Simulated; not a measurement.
Rigid (001) slab of LaC$_{2}$, space group I4/mmm (No. 139):

```xyz
9
Lattice="3.8905 0.0000 0.0000 0.0000 3.8905 0.0000 0.0000 0.0000 24.8247" Properties=species:S:1:pos:R:3 pbc="T T T"
C     0.0000    0.0000    8.5000
La    1.9453    1.9453    9.1470
C     0.0000    0.0000    9.7941
C     1.9453    1.9453   11.7653
La    0.0000    0.0000   12.3936
C     1.9453    1.9453   13.0665
C     0.0000    0.0000   14.9967
La    1.9453    1.9453   15.5638
C     0.0000    0.0000   16.2842
```

Theory: DFT PBEsol, scalar-relativistic, plane waves, PAW. Cutoff 420 eV; k points 8×8×1 on the computed 10-atom cell (Γ-centred); Gaussian smearing, width 0.10 eV; no spin polarisation. The cell repeats along c with a dipole correction in the vacuum.

An adatom of C is held over the places (i/4, j/4) of the 1×1 surface cell, counted from the highest atom (C), and only its height relaxes; one adatom per 15.1 Å².

Problem. What is the energy landscape, counted from its lowest point?

Solution. Energies in eV:

| i | j=0 | j=1 | j=2 | j=3 |
| --- | --- | --- | --- | --- |
| 0 | 0.01 | 0.00 | 2.75 | 0.00 |
| 1 | 0.00 | 1.76 | 4.43 | 1.76 |
| 2 | 2.75 | 4.43 | 5.30 | 4.43 |
| 3 | 0.00 | 1.76 | 4.43 | 1.76 |

Heights over the highest slab atom in Å:

| i | j=0 | j=1 | j=2 | j=3 |
| --- | --- | --- | --- | --- |
| 0 | 1.32 | 0.92 | 0.72 | 0.92 |
| 1 | 0.92 | 0.87 | 1.26 | 0.87 |
| 2 | 0.72 | 1.26 | 1.60 | 1.26 |
| 3 | 0.92 | 0.87 | 1.26 | 0.87 |

The slab is thin and held rigid, with forces of up to 6.5 eV/Å left on its atoms, so relaxing it could reorder the places.

Without spin polarisation weakly bound places lie too high for an open-shell atom.

Spin-orbit coupling is left out, which matters for the bands of heavy elements.

Wall-clock times, where recorded: PBEsol cell relaxation (3 atoms), 25 s; PBEsol relaxation (7 runs, 9 to 10 atoms), 49 s to 2.7 min each. They ran on 2 threads of Arm Neoverse V2. Launch command: `dft run input.yaml --threads 2 --pin off --max-ram 5632MiB --backend cpu --events-out ev --progress --plain --runs-dir out`. This isn't a like-for-like benchmark. The hosts were shared, so the times are rough. The program was a development build.
